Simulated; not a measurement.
The cell is In3PN2, ordered on the zincblende lattice (P3m1) with 6 atoms a cell; cell and atoms were relaxed with r2SCAN. Space group P3m1 (No. 156), trigonal; conventional cell a = 3.720 Å, c = 9.327 Å, 18.63 Å³ an atom. Around N lie 4 In at 2.16–2.24 Å; around N lie 4 In at 2.17–2.24 Å; around P lie 4 In at 2.45–2.56 Å; around In lie 4 N at 2.17–2.24 Å; around In lie 3 N at 2.24 Å and 1 P at 2.56 Å; around In lie 1 N at 2.16 Å and 3 P at 2.45 Å.

The questions ask for values computed with a plane-wave code on this geometry. Note: simulated data, non-magnetic, for a generated structure that need not be the stable one.

(1) Is there a gap with PBE, and of what kind?

(2) Estimate the gap with PBE+SOC on 12×12×4.

(3) How does the gap change from PBE to r2SCAN (12×12×4)?

## Answers

(1) PBE gives no gap: the lowest nominally empty band dips 0.36 eV below the top of the last filled one (its bottom at K–Γ (0.75 of the way from K), the top at Γ), so the cell is a metal or semimetal at this level.

(2) PBE+SOC gives no gap: the lowest nominally empty band dips 0.32 eV below the top of the last filled one (its bottom at K–Γ (0.75 of the way from K), the top at Γ), so the cell is a metal or semimetal at this level.

(3) r2SCAN gives no gap: the lowest nominally empty band dips 0.25 eV below the top of the last filled one (its bottom at K–Γ (0.75 of the way from K), the top at Γ), so the cell is a metal or semimetal at this level.

Only the levels marked +SOC include spin-orbit coupling.

Where an edge lies off the special points, it is a point of the mesh or the k point where a search put PBE's edge or least direct gap, reused for the other functionals, whose own edges may lie a little apart.

Run times: 5 timed runs behind this (inputs of 6 atoms) took 12 to 82 s of wall time each (median 74 s), on 4 threads of AMD EPYC 7R43 (Zen 3). For example: PBE band structure, 12 s; r2SCAN single point, 21 s; r2SCAN relaxation, 82 s; PBE relaxation, 82 s. Launch command: `dft run input.yaml --threads 4 --pin off --max-ram 6451MiB --backend cpu --events-out ev --progress --plain --runs-dir out`. This isn't a like-for-like benchmark. The hosts were shared, and the program was a development build.
